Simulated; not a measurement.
ReO3-type FeF3

Computed with an electronic-structure code (plane waves, PAW, 420 eV cutoff): PBE+U (U_eff = 4 eV on Fe 3d), scalar-relativistic, collinear spin, 6×6×3 k-mesh, Gaussian smearing of 0.05 eV; PAW files: the program's generated set soft_2.

```
CELL_PARAMETERS angstrom
3.90541 0.00000 3.90541
0.00000 3.90541 3.90541
0.00000 0.00000 7.81081
ATOMIC_POSITIONS crystal
Fe 0.00000 0.00000 0.00000
F 0.50000 0.00000 0.75000
F 0.00000 0.00000 0.25000
F 0.00000 0.50000 0.75000
Fe 0.00000 0.00000 0.50000
F 0.50000 0.00000 0.25000
F 0.00000 0.00000 0.75000
F 0.00000 0.50000 0.25000
```

The start was a prototype's sites filled with these elements. The Crystallography Open Database lists the compound in space groups R-3c, Fd-3m, so this is a trial structure. The ideal cubic cell shuts out tilts of the octahedra, which such structures often take.

Magnetic state: antiferromagnetic, site spin moments Fe 4.01, -4.01 μB.

The cell above was scaled in volume, and the atoms were relaxed at each volume within its symmetry. Energies are counted from the cell above.

The cell is relaxed to zero pressure at this level.

```json
{"V (Å³/atom)": "14.07", "ΔE (meV/atom)": "15.6", "P (GPa)": "6.4", "largest moment (μB)": "3.97"}
{"V (Å³/atom)": "14.30", "ΔE (meV/atom)": "8.0", "P (GPa)": "4.5", "largest moment (μB)": "3.98"}
{"V (Å³/atom)": "14.59", "ΔE (meV/atom)": "2.1", "P (GPa)": "2.1", "largest moment (μB)": "4.00"}
{"V (Å³/atom)": "14.89", "ΔE (meV/atom)": "0.0", "P (GPa)": "0.0", "largest moment (μB)": "4.01"}
{"V (Å³/atom)": "15.19", "ΔE (meV/atom)": "1.8", "P (GPa)": "-1.9", "largest moment (μB)": "4.03"}
{"V (Å³/atom)": "15.49", "ΔE (meV/atom)": "7.0", "P (GPa)": "-3.6", "largest moment (μB)": "4.04"}
{"V (Å³/atom)": "15.93", "ΔE (meV/atom)": "20.1", "P (GPa)": "-5.8", "largest moment (μB)": "4.05"}
{"V (Å³/atom)": "16.38", "ΔE (meV/atom)": "39.1", "P (GPa)": "-7.7", "largest moment (μB)": "4.07"}
```

(1) What do the points give for the equilibrium volume, the bulk modulus and its pressure derivative (third-order Birch–Murnaghan)?

Answer:

(1) V0 = 14.89 Å³/atom, B0 = 100 GPa, B0′ = 4.3.

B0·V0 = 99.7 GPa × 14.89 Å³ = 9.26 eV/atom sets the scale: near the minimum ΔE ≈ ½ B0 V0 x², with x = V/V0 − 1, and a pressure of 1.0 GPa squeezes the volume by about 1 %. At the ends of the curve: x = −5.5 % predicts 14.1 meV/atom and the run gives 15.6; x = +10.0 % predicts 46.2 meV/atom and the run gives 39.1. The curve is steeper than the parabola on the compressed side and flatter on the expanded side: the bulk modulus rises with pressure.

Open d and f shells can converge to several self-consistent states; this is the one that the run reached. Site moments are of spin, integrated over atomic spheres.

Cost: 8 of the runs behind this (inputs of 8 atoms) needed 5.4 to 65 s of wall time each (median 5.9 s), on 2 threads of Arm Neoverse V2. Launch command: `dft run input.yaml --threads 2 --pin off --max-ram 2662MiB --backend cpu --events-out ev --progress --plain --runs-dir out`. The hosts were shared with other jobs. The program was a development build.
